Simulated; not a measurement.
Method: DFT PBE, scalar-relativistic, plane waves, PAW. All cells share a 420 eV cutoff and Γ-centred k meshes spaced at most about 0.3 Å⁻¹ (about 0.25 or finer for metals, 2π included). No spin polarisation.

All energies are static (0 K, no zero-point motion).

**Question.** Order these relaxed structures of Mg₃ZrN by energy, lowest first, with the energy over the lowest of them.
A.

Space group P4/nmm:1 (No. 129). a = 3.235 Å, b = 3.235 Å, c = 17.703 Å, α = 90.00°, β = 90.00°, γ = 90.00°
```tsv
atom	site	symmetry	x	y	z
Mg	2c	4mm	0.5000	0.0000	0.8077
Mg	2c	4mm	0.5000	0.0000	0.5627
Mg	2c	4mm	0.0000	0.5000	0.6867
Zr	2c	4mm	0.0000	0.5000	0.9375
N	2c	4mm	0.5000	0.0000	0.9364
```

B.

Space group P4/mmm (No. 123). a = 3.205 Å, b = 3.205 Å, c = 8.797 Å, α = 90.00°, β = 90.00°, γ = 90.00°
```json
{"atom": "Mg", "site": "2h", "symmetry": "4mm", "x": "0.5000", "y": "0.5000", "z": "0.7433"}
{"atom": "Mg", "site": "1b", "symmetry": "4/mmm", "x": "0.0000", "y": "0.0000", "z": "0.5000"}
{"atom": "Zr", "site": "1a", "symmetry": "4/mmm", "x": "0.0000", "y": "0.0000", "z": "0.0000"}
{"atom": "N", "site": "1c", "symmetry": "4/mmm", "x": "0.5000", "y": "0.5000", "z": "0.0000"}
```

C.

Space group P3m1 (No. 156). a = 3.251 Å, b = 3.251 Å, c = 10.227 Å, α = 90.00°, β = 90.00°, γ = 120.00°
```json
{"atom": "Mg", "site": "1b", "symmetry": "3m.", "x": "0.3333", "y": "0.6667", "z": "0.2549"}
{"atom": "Mg", "site": "1b", "symmetry": "3m.", "x": "0.3333", "y": "0.6667", "z": "0.7640"}
{"atom": "Mg", "site": "1a", "symmetry": "3m.", "x": "0.0000", "y": "0.0000", "z": "0.5127"}
{"atom": "Zr", "site": "1a", "symmetry": "3m.", "x": "0.0000", "y": "0.0000", "z": "0.0159"}
{"atom": "N", "site": "1c", "symmetry": "3m.", "x": "0.6667", "y": "0.3333", "z": "0.1324"}
```

**Answer.** A (0 meV/atom), B (107 meV/atom), C (157 meV/atom). Counting Mg or Zr atoms around N (for each partner element, those within 1.25 times its shortest distance or 1.15 times the sum of covalent radii, where it is the nearest in units of that sum or under 1.3; a plus sign parts groups by distance over the sum of covalent radii): A has N 5+1; B has N 4+2; C has N 3+3. All come from invented guesses.

A magnetic state wasn't ruled out in cells without spin, among them P4/mmm, P3m1. Cells relaxed within their symmetry can be saddle points. Some structure types and database cells were kept out of the candidates from the start, so a known form may be missing.
